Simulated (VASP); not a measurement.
A run of VASP 6.6.1 is set up as follows.

INCAR

```
PREC = Accurate
ENCUT = 520
EDIFF = 1E-6
ISMEAR = 0
SIGMA = 0.03
LREAL = F
LASPH = T
NELM = 100
ALGO = Fast
ISIF = 2
LWAVE = F
LCHARG = T
LDIPOL = T
IDIPOL = 3
DIPOL = 0.5 0.5 0.500
GGA = PE
LVHAR = T
LVACPOTAV = T
KPAR = 8
```

KPOINTS

```
Automatic mesh
0
Gamma
  8 8 1
```

POSCAR

```
Si5Br                                   
1.0
    3.8668983000      0.0000000000      0.0000000000
   -1.9334491000      3.3488322000      0.0000000000
    0.0000000000      0.0000000000     31.9185258000
  Si              Br            
    10     2
Direct
     1.0000000000000000    0.0000000000000000    0.2900807056287548
     0.6666669999999968    0.3333330000000032    0.3142245935643953
     0.6666669999999968    0.3333330000000032    0.3885375254557653
     0.3333330000000032    0.6666669999999968    0.4133451011003354
     0.3333330000000032    0.6666669999999968    0.4875907101894225
     0.0000000000000000    0.0000000000000000    0.5124124398105755
     0.0000000000000000    1.0000000000000000    0.5866548988996646
     0.6666669999999968    0.3333330000000032    0.6114624745442350
     0.6666669999999968    0.3333330000000032    0.6857754064356045
     0.3333330000000032    0.6666669999999968    0.7099192943712450
     0.3333330000000032    0.6666669999999968    0.7801946593273306
     0.0000000000000000    0.0000000000000000    0.2198053406726693
```

Potentials or basis: VASP PAW PBE potentials, release 64 (Si, Br).

Launch:

```console
$ cat potpaw_PBE.64/Si/POTCAR potpaw_PBE.64/Br/POTCAR > POTCAR
$ mpirun -np 8 vasp_std > vasp.out
```

(1) What does it give for the ionisation potential of the upper face?

(2) Predict the largest force.

Results:

(1) 5.35 eV.

(2) 0.008 eV/Å.

The VASP run behind this took 2.1 min of wall time on 8 MPI ranks of Intel Xeon Platinum 8488C (Sapphire Rapids). The host was shared, so the time is rough.
